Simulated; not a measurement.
All numbers below come from an electronic-structure code, DFT PBE, scalar-relativistic, plane waves, PAW. Settings: cutoff 420 eV, Γ-centred meshes spaced at most about 0.3 Å⁻¹ (2π included), Gaussian smearing. No spin polarisation.

Temperature and zero-point effects are left out.

Two forms of Lu2NF3 were relaxed alike.

1. Space group P4_2/mcm (No. 132), tetragonal, a = 5.484 Å, c = 5.484 Å. Lu has 2 N at 2.15 Å, 4 F at 2.39 Å and 2 F at 2.61 Å; N has 4 Lu at 2.15 Å, 2 N at 2.74 Å and 4 F at 2.74 Å; F on a site of symmetry 222 has 4 Lu at 2.39 Å, 4 F at 2.74 Å and 2 N at 2.74 Å; F on a site of symmetry -42m is surrounded by 4 Lu at 2.61 Å and 6 F at 2.74 Å.

2. Space group P2_1 (No. 4), monoclinic, a = 5.613 Å, b = 5.506 Å, c = 5.690 Å, β = 101.9°. Lu on its first site has 4 F at 2.17–2.30 Å, 2 N at 2.26–2.28 Å and 1 F at 2.59 Å; Lu on its second site is surrounded by 5 F at 2.23–2.44 Å and 2 N at 2.25–2.26 Å; N has 4 Lu at 2.25–2.28 Å; around F on its first site lie 1 Lu at 2.17 Å, 1 Lu at 2.36 Å and 1 Lu at 2.59 Å; F on its second site has 2 Lu at 2.25–2.28 Å and 1 Lu at 2.44 Å; 1 more site not described.

Task: Which would you expect to be lower, and how large is the difference?

Result: Cell 2 is lower, by 11 meV/atom. Cell 1 has space group P4_2/mcm (No. 132), 13.7 Å³/atom and a gap of 2.13 eV on its mesh; cell 2 has space group P2_1 (No. 4), 14.3 Å³/atom and a gap of 2.47 eV. Counting F or N atoms around Lu (for each partner element, those within 1.25 times its shortest distance or 1.15 times the sum of covalent radii, where it is the nearest in units of that sum or under 1.3; a plus sign parts groups by distance over the sum of covalent radii), cell 1 has Lu 2+6 and cell 2 has Lu 7. The lower one is the more open, so pressure narrows the difference. Both come from invented guesses.

Kohn–Sham gaps at this level usually fall short of measured ones. Cells relaxed within their symmetry can be saddle points.
